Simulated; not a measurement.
# CN on Nb(110), hollow start, 2x2 cell: work function, bands and core levels, part 2 of 3

Wanted: core-level shifts and unfolded surface bands for CN on Nb(110), hollow start, 2x2 cell.

DFT, PBE, plane-wave PAW, default files, scalar-relativistic.

So far, work function, upper face (eV): step 2 (the clean face) 4.48; step 3 (relaxation) 5.08.

**4. Bands by layer (continued)**

Peaks of A(k,E) at the labelled points: for each region the eleven nearest the zero at most, each over 6 % of that point's highest, less those above the energy where the solved bands run out; weight and spread sum the levels within three half widths or 0.3 eV, so near peaks share levels. Peaks of the spectral function, the first 40 of 171 rows:

```csv
point,weight on,E (eV),A (1/eV),weight near the peak,rms spread of levels (eV)
"(½,0)",total,-2.56,4.115,1.846,0.098
"(½,0)",total,-2.2,1.243,0.378,0.138
"(½,0)",total,-1.58,8.071,3.457,0.079
"(½,0)",total,-0.96,1.368,0.427,0.157
"(½,0)",total,0.16,3.476,1.851,0.143
"(½,0)",total,0.38,2.429,1.577,0.13
"(½,0)",total,0.92,0.923,0.247,0.086
"(½,0)",total,1.48,2.386,1.286,0.116
"(½,0)",total,1.62,2.438,1.57,0.144
"(½,0)",top,-2.54,1.309,0.534,0.089
"(½,0)",top,-1.46,1.206,0.579,0.116
"(½,0)",top,-0.96,0.402,0.15,0.169
"(½,0)",top,-0.56,0.222,0.057,0.082
"(½,0)",top,-0.18,0.302,0.129,0.115
"(½,0)",top,0.16,0.657,0.321,0.139
"(½,0)",top,0.9,0.342,0.11,0.087
"(½,0)",top,1.48,0.884,0.358,0.109
"(½,0)",middle,-2.54,1.081,0.428,0.087
"(½,0)",middle,-2.2,0.455,0.149,0.139
"(½,0)",middle,-1.58,3.061,1.233,0.078
"(½,0)",middle,-0.96,0.572,0.188,0.149
"(½,0)",middle,0.16,1.371,0.761,0.143
"(½,0)",middle,0.38,1.011,0.644,0.126
"(½,0)",middle,0.94,0.248,0.06,0.093
"(½,0)",middle,1.48,0.52,0.275,0.121
"(½,0)",bottom,-3.38,2.465,0.874,0.055
"(½,0)",bottom,-2.66,1.845,0.899,0.108
"(½,0)",bottom,-1.58,4.033,1.687,0.072
"(½,0)",bottom,0.16,1.446,0.768,0.144
"(½,0)",bottom,0.4,1.061,0.671,0.129
"(½,0)",bottom,0.94,0.336,0.078,0.077
Γ,total,-2.18,0.544,0.124,0.12
Γ,total,-1.56,3.244,1.065,0.061
Γ,total,-1.22,3.226,1.078,0.11
Γ,total,-0.66,3.246,2.116,0.163
Γ,total,-0.38,4.448,2.576,0.172
Γ,total,-0.2,3.664,2.397,0.173
Γ,total,0.04,4.683,2.662,0.158
Γ,total,0.16,4.591,2.585,0.147
Γ,total,0.66,3.829,2.073,0.189
```

The DOS has structure finer than the step of the table below, so its rows give means over 1 eV, whole bins alone (the curve runs from -30.0 to 1.32 eV). Peaks (eV: height): total -5.7: 9.03, -2.6: 23.6, -1.5: 31.2, -0.4: 27.8; Nb 4d -2.5: 19.4, -1.5: 29.6; Nb 5s -3.3: 4.61, -0.4: 2.83; N 2p -18.5: 0.653, -8.1: 1.30, -5.7: 3.91, -4.7: 1.96; Nb 5p* -5.8: 0.207, -2.5: 0.456, 0.1: 1.06, 0.9: 1.02.

* holds the states left over by the projection beside any projected weight of its own. The DOS by E, zero at the Fermi level; means over each step; 7 of 9 lines; values in states/eV/cell:

```csv
E (eV),total,Nb 4d,Nb 5s,N 2p,Nb 5p*,C 2p,C 2s
-29,0.0571,1.4e-4,4.8e-5,0,0,3.7e-6,0
-28,0,0,0,0,0,0,0
-27,0,0,0,0,0,0,0
-26,0,0,0,0,0,0,0
-25,0,0,0,0,0,0,0
-24,0,0,0,0,0,0,0
-23,0,0,0,0,0,0,0
-22,0,0,0,0,0,0,0
-21,0,0,0,0,0,0,0
-20,0,0,0,0,0,0,0
-19,0.730,0.0348,0.0253,0.0668,0.0152,0.107,0.158
-18,1.27,0.0607,0.0439,0.116,0.0265,0.186,0.276
-17,0,0,0,0,0,0,0
-16,0,0,0,0,0,0,0
-15,0,0,0,0,0,0,0
-14,0,0,0,0,0,0,0
-13,0,0,0,0,0,0,0
-12,0,0,0,0,0,0,0
-11,0,0,0,0,0,0,0
-10,0,0,0,0,0,0,0
-9,3.3e-4,5.8e-5,1.8e-5,5.9e-5,5.3e-6,4.0e-5,9.2e-5
-8,2.00,0.337,0.107,0.363,0.0334,0.237,0.556
-7,1.4e-4,0,3.4e-5,5.1e-5,2.3e-6,3.2e-5,0
-6,3.83,0.529,0.374,1.62,0.0851,1.22,0.00349
-5,2.75,0.305,1.04,0.678,0.0536,0.469,0.0780
-4,3.29,0.896,1.95,0.163,0.0956,0.118,0.0357
-3,17.4,13.2,3.70,0.153,0.320,0.0687,0.0243
-2,19.0,16.8,1.33,0.238,0.374,0.130,0.0278
-1,26.1,23.8,1.17,0.245,0.597,0.201,0.0305
0,21.4,17.9,2.15,0.228,0.938,0.215,0.0274
```

Sums over each group's atoms; a table of it gives point samples, which can step over narrow peaks. Table of DOS of the group by E, zero at the Fermi level; 7 of 16 lines; values in states/eV:

```csv
E (eV),other layers: Nb 4d,layer 1: Nb 4d,layer 2: Nb 4d,layer 3: Nb 4d,adsorbate: N 2p,other layers: Nb 5s,layer 1: Nb 5s
-20,0,0,0,0,0,0,0
-18,0,0.00268,1.7e-5,0,0.00514,0,0.00191
-16,0,0,0,0,0,0,0
-14,0,0,0,0,0,0,0
-12,0,0,0,0,0,0,0
-10,0,0,0,0,0,0,0
-8,0,0.709,0.0111,1.4e-4,0.778,8.9e-6,0.218
-6,1.3e-4,0.524,0.0255,0.00124,1.70,0.00274,0.436
-4,0.116,0.149,0.121,0.0767,0.0784,0.574,0.128
-2,3.20,3.47,3.51,3.04,0.241,0.331,0.373
0,5.22,4.94,3.95,3.94,0.193,0.785,0.563
```

Simulated valence spectra by photon energy, shown to 13 eV, since a deeper line would dwarf them at some energies; the 100 % can be that line's tail at the edge; this run's widths, added to any smearing of the DOS itself: Gaussian 0.15 eV, Lorentzian 0.2 eV plus 0.08 an eV of depth. The intensity by binding energy, zero at the Fermi level; values in % of the maximum within 13 eV:

```csv
binding energy (eV),21.2 eV,40.8 eV,900 eV,1486.7 eV,5414.7 eV
-1.0,3.11,3.41,3.18,3.27,3.93
-0.5,6.58,7.03,6.65,6.77,7.70
0.0,46.2,48.6,46.3,46.8,51.2
0.5,89.7,91.8,90.5,91.6,99.1
1.0,93.6,96.4,93.1,93.2,89.8
1.5,94.7,94.9,94.5,94.5,88.0
2.0,65.8,69.6,65.3,65.6,69.0
2.5,69.6,73.0,70.6,71.9,86.9
3.0,50.2,51.4,52.4,54.4,77.9
3.5,26.5,29.0,28.0,30.0,54.0
4.0,11.7,17.7,11.0,12.4,30.1
4.5,13.9,30.2,8.25,9.13,23.0
5.0,11.8,26.6,5.73,6.35,16.5
5.5,17.9,41.8,5.13,5.38,11.6
6.0,17.3,41.1,4.52,4.65,9.19
6.5,5.91,14.5,2.38,2.52,4.99
7.0,2.58,8.04,1.99,2.11,3.95
7.5,-,10.0,2.95,3.05,5.25
8.0,-,18.7,5.58,5.63,9.09
8.5,-,10.9,3.38,3.48,5.84
9.0,-,4.46,1.56,1.69,3.17
9.5,-,2.49,1.01,1.15,2.38
10.0,-,1.69,0.793,0.939,2.09
10.5,-,1.28,0.685,0.838,1.97
11.0,-,1.04,0.625,0.787,1.93
11.5,-,0.895,0.592,0.762,1.94
12.0,-,0.800,0.576,0.755,1.97
12.5,-,0.742,0.573,0.761,2.03
```

Maxima picked by a test of local sharpness, so broad peaks and shoulders can be missing; peaks within 0.45 eV of a curve's cut are left out. Valence peaks, by row:

```csv
photon energy (eV),binding energy (eV),height (% of the maximum within 13 eV),main shell,its share (%)
21.2,5.75,21.97,N 2p,46.52
21.2,4.65,14.8,N 2p,38.7
21.2,2.4,70.78,Nb 4d,95.92
21.2,1.35,100,Nb 4d,96.94
40.8,18.45,8.881,N 2s,38.25
40.8,8.05,19.04,N 2p,33.57
40.8,5.75,51.8,N 2p,59.14
40.8,4.65,33.42,N 2p,51.29
40.8,2.35,74.76,Nb 4d,88.93
40.8,1.3,100,Nb 4d,91.82
900,8.05,5.692,N 2s,32.25
900,5.7,5.478,Nb 4d,70.55
900,2.4,71.37,Nb 4d,95.68
900,1.35,100,Nb 4d,98.53
900,0.5,90.59,Nb 4d,96.84
1487,18.5,4.419,N 2s,52.39
1487,8.05,5.744,N 2s,32.4
1487,2.4,72.46,Nb 4d,93.13
1487,1.35,100,Nb 4d,97.78
1487,0.5,91.76,Nb 4d,94.99
5415,18.5,9.122,N 2s,41.76
5415,8.05,9.253,N 2s,33.08
5415,2.55,87.38,Nb 4d,62.12
5415,1.35,92.79,Nb 4d,87.49
5415,0.45,100,Nb 4d,72.42
```

From the Fermi level. Table of planar mean, electrostatic potential by z:

```csv
z (Å),"planar mean, electrostatic potential (eV)"
0.0,4.74
0.5,4.63
1.0,4.54
1.5,4.54
2.0,4.54
2.5,4.54
3.0,4.53
3.5,4.53
4.0,4.51
4.5,4.47
5.0,4.31
5.5,3.84
6.0,2.44
6.5,-1.58
7.0,-13.4
7.5,-21.5
8.0,-12.9
8.5,-1.87
9.0,-4.15
9.5,-17.0
10.0,-20.4
10.5,-8.40
11.0,-1.26
11.5,-8.02
12.0,-20.1
12.5,-17.2
13.0,-4.40
13.5,-2.20
14.0,-13.2
14.5,-21.5
15.0,-13.4
15.5,-3.62
16.0,-1.74
16.5,1.56
17.0,4.35
17.5,4.93
18.0,5.04
18.5,5.06
19.0,5.07
19.5,5.07
20.0,5.07
20.5,5.07
21.0,5.07
21.5,5.07
22.0,5.07
22.5,5.07
23.0,5.03
23.5,4.92
24.0,4.81
```

The intensity has structure finer than the step of the table below, so its rows give means over 1 eV, whole bins alone (the curve runs from -30.0 to 1.43 eV). Peaks (eV: height): N K -5.8: 99.6; N K, E along x -8.1: 45.5, -5.8: 88.8; N K, E along y -5.7: 132; N K, E along z -4.8: 80.2, -2.1: 28.7; C K -5.7: 99.6, -0.7: 23.5.

Shapes are the site's partial DOS without matrix elements, which overweights lines from ligand s bands. Intensity against emission energy less the core level's binding energy, zero at the Fermi level; means over each step; 7 of 9 lines; values in % of the unpolarised maximum:

```csv
emission energy less the core level's binding energy (eV),N K,"N K, E along x","N K, E along y","N K, E along z",C K,"C K, E along x","C K, E along y"
-29,0.0880,0.128,0.0660,0.0703,0.148,0.258,0.0953
-28,0.0978,0.147,0.0711,0.0750,0.152,0.270,0.100
-27,0.112,0.173,0.0792,0.0839,0.170,0.310,0.113
-26,0.133,0.210,0.0908,0.0975,0.204,0.380,0.133
-25,0.162,0.262,0.107,0.117,0.255,0.488,0.164
-24,0.207,0.343,0.130,0.147,0.337,0.661,0.210
-23,0.280,0.477,0.167,0.194,0.476,0.960,0.288
-22,0.416,0.732,0.232,0.283,0.743,1.54,0.436
-21,0.726,1.32,0.375,0.482,1.37,2.91,0.776
-20,1.68,3.15,0.802,1.09,3.34,7.28,1.84
-19,4.36,8.29,1.99,2.80,9.02,19.8,4.89
-18,4.64,8.81,2.12,2.98,9.58,21.1,5.20
-17,1.92,3.56,0.944,1.25,3.75,8.08,2.08
-16,0.907,1.59,0.521,0.614,1.58,3.23,0.936
-15,0.642,1.04,0.432,0.449,0.960,1.79,0.623
-14,0.593,0.908,0.449,0.422,0.759,1.25,0.540
-13,0.655,0.971,0.531,0.464,0.733,1.06,0.560
-12,0.831,1.23,0.691,0.570,0.840,1.08,0.666
-11,1.22,1.88,0.997,0.774,1.14,1.37,0.896
-10,2.26,3.88,1.71,1.21,2.02,2.46,1.42
-9,7.83,16.1,4.74,2.68,6.82,9.64,3.42
-8,19.2,40.2,11.3,6.11,16.9,24.0,7.99
-7,21.4,27.6,20.3,16.4,19.6,12.1,17.7
-6,80.6,74.3,100,67.0,79.5,30.1,99.7
-5,69.4,63.7,68.5,76.0,66.5,76.0,72.8
-4,30.0,33.2,18.3,38.5,27.1,51.2,19.1
-3,16.9,14.2,17.6,18.9,11.7,17.0,10.8
-2,20.5,10.9,23.4,27.3,15.7,14.3,21.5
-1,20.9,10.7,25.5,26.5,22.1,16.4,30.1
0,11.7,5.42,12.9,16.4,13.0,9.56,15.9
```

Sums over each group's atoms; left-over states aren't shared out by site; the window's lower edge cuts through Nb 4p, whose entries are artefacts of the cut. Site centres, by row:

```csv
group,element,shell,occupied states,centre of occupied part (eV),centre up to the window's top (eV)
adsorbate,N,2s,1.464,-13.58,-13.39
adsorbate,N,2p,3.768,-5.539,-5.017
adsorbate,C,2s,1.203,-10.98,-10.64
adsorbate,C,2p,2.842,-6.276,-5.554
layer 1,Nb,5s,2.623,-3.494,-2.794
layer 1,Nb,4p,1.041,-29.92,-29.92
layer 1,Nb,4d,16.53,-1.949,-1.36
layer 2,Nb,5s,2.687,-3.126,-2.755
layer 2,Nb,4p,7.968,-29.86,-29.86
layer 2,Nb,4d,16.75,-1.724,-1.335
layer 3,Nb,5s,2.704,-3.095,-2.73
layer 3,Nb,4p,7.189,-29.87,-29.87
layer 3,Nb,4d,16.68,-1.732,-1.339
other layers,Nb,5s,2.98,-2.516,-1.835
other layers,Nb,4p,1.047,-29.93,-29.93
other layers,Nb,4d,16.82,-1.433,-0.9072
```

Shapes are the site's partial DOS without matrix elements, which overweights lines from ligand s bands. Emission peaks, by row:

```csv
line,energy (eV),height (%)
N K,-18.45,5.656
N K,-8,21.26
N K,-5.75,100
N K,-2.2,21.15
N K,-0.8,21.62
"N K, E along x",-18.45,10.78
"N K, E along x",-8.05,45.57
"N K, E along x",-5.8,88.86
"N K, E along x",-1.15,11.11
"N K, E along y",-7.9,12.16
"N K, E along y",-5.7,132
"N K, E along y",-2.25,23.93
"N K, E along y",-0.9,26.57
"N K, E along z",-5.75,80.07
"N K, E along z",-4.75,80.25
"N K, E along z",-2.1,28.7
"N K, E along z",-0.65,28.16
C K,-18.45,11.79
C K,-8,18.72
C K,-5.7,100
C K,-0.7,23.53
"C K, E along x",-18.45,25.99
"C K, E along x",-8.05,27.48
"C K, E along x",-4.65,95.95
"C K, E along x",-0.75,17.74
"C K, E along y",-5.65,134.6
"C K, E along y",-1.25,30.91
"C K, E along z",-8,20.42
"C K, E along z",-5.85,130.1
"C K, E along z",-0.6,23.43
Nb L-beta2,-1.25,100
```

The spectra weight each projected shell by its atomic cross section (Dirac–Hartree–Slater) and angular factor, for linear light with the analyser at 0° from the polarisation. Broadening, on top of any smearing of the DOS itself: a Gaussian of 0.15 eV and a Lorentzian of 0.2 eV plus 0.08 times the binding energy (full widths), Fermi edge at 20 K. Each atom is damped by exp[−depth/(λ cos θ)], θ = 45° from the normal, λ from the universal curve. Curves are cut 10 eV under the photon energy, above any shell that the free atom's threshold puts out of reach, or at the lower edge of the window: 7.1 eV at 21.2 eV, 30 eV at 40.8 eV, 30 eV at 900 eV, 30 eV at 1486.7 eV and 30 eV at 5414.7 eV. A star in tables and legends marks shells that hold the states left over by the projection (0.8 % of the filled ones), a stand-in for orbitals that the files don't project on. Dipole terms alone, which is rough above 3 keV; no background, satellites or final-state effects.

How the area divides among the shells (%):

```csv
shell,21.2 eV,40.8 eV,900 eV,1486.7 eV,5414.7 eV
N 2s,0.0,3.3,2.3,2.0,1.7
N 2p,7.2,17.5,0.3,0.1,0.0
C 2s,0.1,2.9,1.1,0.9,0.7
C 2p,5.0,8.6,0.1,0.0,0.0
Nb 5s,0.1,0.3,2.6,3.8,12.5
Nb 4p,0.0,7.1,27.1,37.0,61.6
Nb 4d,87.4,60.3,66.4,55.9,23.2
```

The window's lower edge cuts through Nb 4p, so the shares at energies that reach it are artefacts of the cut.

Regions along c: top from 13.9 to 20.2 Å, middle from 10.4 to 13.9 Å, bottom from 3.5 to 10.4 Å.

The largest force component on a free atom is 0.040 eV/Å, a little over the usual target of 0.03 eV/Å. At the Fermi level the DOS is 21.31 states/eV a cell, and on the broadened curves Nb 4d holds 84 % of the total there.

**5. Core levels by total-energy differences**

XPS shifts tell sites apart. Each chosen atom gets a core hole in a self-consistent pass of its own.

File input.yaml:

```yaml
crystal:
  lattice:
    - [6.62, 0.0, 0.0]
    - [3.31, 4.6810468915, 0.0]
    - [0.0, 0.0, 24.3515703372]
  atoms:
    - { symbol: N_h, position: [0.0368409054, 0.1795755518, 0.6672593766] }
    - { symbol: C_h, position: [0.2524183249, 0.068991079, 0.6496045776] }
    - { symbol: Nb, position: [-0.021223715, 0.001883992, 0.5968344548] }
    - { symbol: Nb_h, position: [0.5219628416, -0.0094102008, 0.5931486424] }
    - { symbol: Nb, position: [0.0065101826, 0.4859098212, 0.5981342702] }
    - { symbol: Nb_h, position: [0.4866433458, 0.5162145, 0.5922200392] }
    - { symbol: Nb, position: [0.7479397485, 0.4987172071, 0.5008107254] }
    - { symbol: Nb, position: [0.2502121969, 0.5001079602, 0.5008196406] }
    - { symbol: Nb, position: [0.7525185625, -9.34218e-05, 0.4970053481] }
    - { symbol: Nb, position: [0.2484014237, 0.0012453011, 0.5005788132] }
    - { symbol: Nb_h, position: [0.0, 0.0, 0.404102212] }
    - { symbol: Nb, position: [0.5, 0.0, 0.404102212] }
    - { symbol: Nb, position: [0.0, 0.5, 0.404102212] }
    - { symbol: Nb, position: [0.5, 0.5, 0.404102212] }
    - { symbol: Nb, position: [0.75, 0.5, 0.307988351] }
    - { symbol: Nb, position: [0.25, 0.5, 0.307988351] }
    - { symbol: Nb, position: [0.75, 0.0, 0.307988351] }
    - { symbol: Nb, position: [0.25, 0.0, 0.307988351] }
kpoints:
  mp_grid: { grid: [8, 8, 1] }
scf:
  occupations: { method: fermi_dirac, width: 0.05 }
  n_extra_bands: 14
hamiltonian:
  xc: pbe
  pseudopotentials: { kind: paw }
output:
  forces: true
  write_potential: true
  volumetric_format: []
  core_levels:
    shells: { N_h: "1s", C_h: "1s", Nb_h: "3d" }
    counted_from: fermi_level
    add_spin: false
efield:
  axis: 3
  dipole_correction: true
```

Command:

```bash
> dft run input.yaml --threads 8 --pin off --max-ram 20480MiB --backend cpu --events-out ev --progress --plain --runs-dir out
```

Elapsed: 9.5 min, on 8 threads of Arm Neoverse V1, shared host; peak memory 5.1 GiB; 74 min of CPU time.

Each level is the free energy with the hole less that without it. The electron goes to the Fermi level, so the difference is a binding energy from E_F. The hole's nearest image is 5.7 Å away, and the holes carry no spin, so absolute levels are rough.

```csv
atom,region,shell,level (eV),shift (eV),j lines (eV),doubts
N1,adsorbate,1s,396.48,-,-,-
C2,adsorbate,1s,283.04,-,-,-
Nb4,layer 1,3d,201.55,+0.14,203.20 / 200.44,-
Nb6,layer 1,3d,201.66,+0.25,203.31 / 200.55,-
Nb11,layer 3,3d,201.41,+0.00,203.06 / 200.30,-
```

Levels of p, d and f shells are means over their two j lines, weighted by degeneracy; the splitting comes from the atom's own solve. Shifts count from the last listed atom of each element.

The Nb 3d lines of the listed atoms alone (other atoms of the cell aren't counted), as Gaussians 0.8 eV wide, no depth weighting. The intensity by Nb 3d level; read off at these points:

```csv
Nb 3d level (eV),intensity (%)
199.000,0.0279
199.250,0.386
199.500,3.19
199.750,15.9
200.000,47.8
200.250,87.6
200.436,100.0
200.500,98.2
200.750,67.1
201.000,27.9
201.250,6.99
201.500,1.05
201.750,0.111
202.000,0.237
202.250,1.96
202.500,9.96
202.750,30.7
203.000,57.5
203.202,66.6
203.250,65.8
203.500,45.9
203.750,19.5
204.000,5.00
204.250,0.769
204.500,0.0707
204.750,0.00385
```

(Part 2 of 3 ends here.)

[Logs are printed without paths, hosts, clocks, repeated set-up lines and the standing remarks that a program may print on its own settings, such as how far it seeks lower states.]

[Hosts, paths, dates, database ids (printed as entryN), source tags and the programs' standing remarks are cut or masked in the printed files.]

[Maps of the electrostatic potential energy from the program leave out the sawtooth potential of an applied field or a dipole correction, so their vacuum need not be flat; work functions include it.]
